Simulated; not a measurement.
Relaxation: NaCrCNO

The input file (plane waves):

```yaml
crystal:
  lattice:
    - [1.264725, -3.64369, -0.045211]
    - [-0.012057, 1.997599, -3.299799]
    - [4.663503, 3.668923, 0.082581]
  atoms:
    - { symbol: Na, position: [0.482039, 0.490556, 0.490768] }
    - { symbol: O, position: [0.924917, 0.090939, 0.750026] }
    - { symbol: C, position: [0.99534, 0.993897, 0.982866] }
    - { symbol: "N", position: [0.088357, 0.96151, 0.216114] }
    - { symbol: Cr, position: [0.709825, 0.366641, 0.058176], spin: 3.0 }
kpoints:
  mp_grid: { grid: [5, 5, 3], shift: [0.5, 0.5, 0.5] }
magnetization:
  spin_polarized: true
scf:
  occupations: { method: fermi_dirac, width: 0.0607 }
  lower_state_search: "off"
hamiltonian:
  pseudopotentials: { kind: paw }
  xc: pbe
basis:
  ecutwfc: 420
  fft_grid_basis: typed
relax:
  max_steps: 80
output:
  forces: true
  stress: true
  eigenvalues: true
  populations: true
  elf: true
  write_potential: true
  volumetric_format: npy
  dos:
    e_range: [-12, 8]
    de: 0.05
    projected: { site_lists: { C: [C], Cr: [Cr], "N": ["N"], Na: [Na], O: [O] } }
  bader: false
checkpoint:
  read: saved_state
```

Run with:

```bash
dft run input.yaml --threads 2 --pin off --max-ram 4096MiB --backend cpu --events-out ev --progress --plain --runs-dir out
```

Origin of the cell: a cell with a point defect, so it need not be a known compound.

The saved state is a converged single point of the same cell. Its moments changed on the way.

Steps:

| step | ΔF (meV/atom) | max force component (eV/Å) | SCF iterations | step was |
| --- | --- | --- | --- | --- |
| 1 | 0.0 | 2.131 | 12 | accepted |
| 2 | -51.3 | 3.534 | 8 | accepted |
| 3 | -149.4 | 3.910 | 7 | accepted |
| 4 | -243.1 | 3.328 | 6 | accepted |
| 5 | -346.1 | 1.302 | 7 | accepted |
| 6 | -372.1 | 0.379 | 8 | accepted |
| 7 | -385.4 | 0.505 | 8 | accepted |
| 8 | -399.8 | 0.918 | 8 | accepted |
| 9 | -410.3 | 0.514 | 7 | accepted |
| 10 | -414.6 | 0.188 | 8 | accepted |
| 11 | -415.2 | 0.101 | 7 | accepted |
| 12 | -414.1 | 0.412 | 8 | rejected |
| 13 | -415.4 | 0.018 | 9 | accepted |
| 14 | -415.4 | 0.021 | 7 | rejected |
| 15 | -415.4 | 0.002 | 6 | accepted |

The starting structure.

Space group P1 (No. 1); the run's cell has a = 3.857 Å, b = 3.857 Å, c = 5.934 Å, α = 72.19°, β = 109.06°, γ = 118.70°. Shortest distances: C–O 1.29 Å, C–N 1.29 Å, C–Cr 2.09 Å, Cr–N 2.34 Å, N–Na 2.56 Å, N–O 2.57 Å.

After:

Space group P1 (No. 1); the run's cell has a = 3.857 Å, b = 3.857 Å, c = 5.934 Å, α = 72.19°, β = 109.06°, γ = 118.70°. Shortest distances: C–O 1.31 Å, C–N 1.37 Å, Cr–N 2.00 Å, C–Cr 2.01 Å, N–O 2.36 Å, Na–O 2.40 Å.

```
CELL_PARAMETERS angstrom
1.26473 -3.64369 -0.04521
-0.01206 1.99760 -3.29980
4.66350 3.66892 0.08258
ATOMIC_POSITIONS crystal
Na 0.48754 0.42010 0.56518
O 0.88635 0.04169 0.72506
C 0.94077 0.92265 0.96053
N 0.15512 0.17761 0.12380
Cr 0.73069 0.34150 0.12338
```

```yaml
Free_energy_lowered_by: 415.4 meV/atom
Final_pressure: -1.24 GPa
Relaxation_steps_listed: 15
Gap_on_the_mesh: none (metal)
Site_moments_at_the_end_small_spheres_which_read_low: Cr5 +2.8 μB
Total_moment: 3.90 μB
```

Caveats: the SCF threshold is looser than advised for a stress; the k mesh is coarse if the cell is a metal; the magnetic state was chosen at the start cell and may not be the lowest after relaxing.

The run took 2.4 min on 2 threads of Arm Neoverse V1 (shared host), peak memory 0.48 GiB, from a saved density.
